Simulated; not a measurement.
The calculation used DFT PBE, scalar-relativistic, plane waves, PAW. Settings: cutoff 420 eV, Γ-centred meshes spaced at most about 0.3 Å⁻¹, and about 0.25 Å⁻¹ or finer for metals (2π included), Gaussian smearing. No spin polarisation.

Temperature and zero-point effects are left out.

Compare these two cells of TeSe3, each relaxed at this level.

A.

```cif
data_structure
_symmetry_space_group_name_H-M 'P4/mmm'
_symmetry_Int_Tables_number 123
_cell_length_a 2.9514
_cell_length_b 2.9514
_cell_length_c 11.8714
_cell_angle_alpha 90.000
_cell_angle_beta 90.000
_cell_angle_gamma 90.000
_cell_volume 103.41
loop_
_atom_site_label
_atom_site_type_symbol
_atom_site_symmetry_multiplicity
_atom_site_Wyckoff_symbol
_atom_site_fract_x
_atom_site_fract_y
_atom_site_fract_z
_atom_site_occupancy
Te1 Te 1 a 0.00000 0.00000 0.00000 1
Se1 Se 2 g 0.00000 0.00000 0.27472 1
Se2 Se 1 b 0.00000 0.00000 0.50000 1
```

B.

```cif
data_structure
_symmetry_space_group_name_H-M 'I4/mmm'
_symmetry_Int_Tables_number 139
_cell_length_a 3.8805
_cell_length_b 3.8805
_cell_length_c 17.1372
_cell_angle_alpha 90.000
_cell_angle_beta 90.000
_cell_angle_gamma 90.000
_cell_volume 258.06
loop_
_atom_site_label
_atom_site_type_symbol
_atom_site_symmetry_multiplicity
_atom_site_Wyckoff_symbol
_atom_site_fract_x
_atom_site_fract_y
_atom_site_fract_z
_atom_site_occupancy
Te1 Te 2 a 0.00000 0.00000 0.00000 1
Se1 Se 2 b 0.50000 0.50000 0.00000 1
Se2 Se 4 d 0.50000 0.00000 0.25000 1
```

Question: Which would you expect to be lower, and how large is the difference?

Answer: A is lower, by 35 meV/atom. A has space group P4/mmm (No. 123), 25.9 Å³/atom and no gap on its mesh; B has space group I4/mmm (No. 139), 32.3 Å³/atom and no gap. Counting Se atoms around Te (those within 1.25 times the shortest such distance or 1.15 times the sum of covalent radii; the shortest distance is added where it is long for a bond), A has Te 2 from 3.3 Å and B has Te 4. A holds Te–Te nets (shortest 2.95 Å); in B the shortest Te–Te distance is 3.88 Å. Even the lower one lies +0.20 eV/atom against the reference forms of the elements (uncorrected), so neither is stable at this level. In A, Te has 4 Te at 2.95 Å and 2 Se at 3.26 Å; around Se on a site of symmetry 4mm lie 1 Se at 2.67 Å, 4 Se at 2.95 Å and 1 Te at 3.26 Å; Se on a site of symmetry 4/mmm is surrounded by 2 Se at 2.67 Å and 4 Se at 2.95 Å. In B, around Te lie 4 Se at 2.74 Å; Se on a site of symmetry 4/mmm has 4 Te at 2.74 Å; Se on a site of symmetry -4m2 has 4 Se at 2.74 Å. Both come from invented guesses. The lowest form computed isn't among them: it has space group Cmmm (No. 65), 25.1 Å³/atom and lies 66 meV/atom below the best shown.

Weakly bound directions are ill-defined at this level, which has no dispersion term (I4/mmm), and this can change margins and order among such cells. These runs have no spin–orbit coupling, which can matter for Te. Cells relaxed within their symmetry can be saddle points. Some structure types and database cells were kept out of the candidates from the start, so a known form may be missing.
